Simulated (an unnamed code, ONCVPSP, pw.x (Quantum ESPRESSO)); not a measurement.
# platinum (Pt): does the ONCV potential hold in the solid?

- Element: Pt (Z = 78)
- Generator: ONCVPSP 4.0.1
- Type: optimised norm-conserving Vanderbilt (ONCV)
- Functional: PBE
- Relativity: scalar-relativistic
- Frozen core: [Kr] 4d10 4f14
- Valence charge: 18
- Reference configuration: 5s2 5p6 5d9 6s1
- Partial waves: 5s+6s: rc 1.80 bohr, ncon 4, nbas 8, qcut 5.1 1/bohr, 2 projectors; 5p: rc 1.90 bohr, ncon 4, nbas 7, qcut 8.6 1/bohr, 2 projectors, debl 1.5 Ha; 5d: rc 2.25 bohr, ncon 4, nbas 9, qcut 5.6 1/bohr, 1 projector
- Local potential: polynomial inside 1.30 bohr (lpopt 5, dvloc0 0 Ha)
- Core correction: Teter function, fcfact 3.25, rcfact 1.15

In the p channel the program set the typed energies aside and used -2.059, 0.250 Ha.

Crystal test: bcc Pt in pw.x 7.5, no spin, 15³ k-points, Fermi–Dirac smearing 0.01 Ry, cutoffs 90/360 Ry. The reference is all-electron LAPW (unnamed code) with the same functional, mesh and smearing; V0 and B0 come from Birch–Murnaghan fits to the pressures at five volumes. Errors are pseudo minus all-electron; Δ is the rms difference of the E(V) curves that follow from these fits, minima aligned, over ±6 % about the mean V0. Mesh and smearing are coarse, so the numbers serve the comparison and aren't converged zero-temperature values; the lattice is a test structure that the element need not adopt.

| V (Å³/atom) | P all-electron (GPa) | P pseudo (GPa) |
| --- | --- | --- |
| 15.066 | 13.63 | 12.33 |
| 15.463 | 6.17 | 4.99 |
| 15.859 | -0.19 | -1.26 |
| 16.255 | -5.60 | -6.58 |
| 16.652 | -10.19 | -11.09 |

All-electron: a0 = 3.165 Å (V0 = 15.85 Å³/atom), B0 = 235.3 GPa.

Pseudopotential: mean pressure error (GPa): -1.09; a0 (Å): 3.160; a0 error (%): -0.15; B0 error (%): +0.8; Δ (meV/atom): 3.8.

**Question.** At the middle volume, how do free energy and pressure move when the wave cutoff is lowered (ecutrho kept at four times it)?

**Answer.**

```json
{"cutoff (Ry)": "40", "shift of F (meV/atom)": "+20.1", "shift of P (GPa)": "-0.45"}
{"cutoff (Ry)": "54", "shift of F (meV/atom)": "+9.3", "shift of P (GPa)": "-0.08"}
{"cutoff (Ry)": "72", "shift of F (meV/atom)": "+4.3", "shift of P (GPa)": "+0.02"}
```

The run at the middle volume (120 k-points, 8 iterations) took about 38 s on one core of a shared host (Intel(R) Xeon(R) Processor @ 2.60GHz, 24 threads, 32 GiB, load 18).
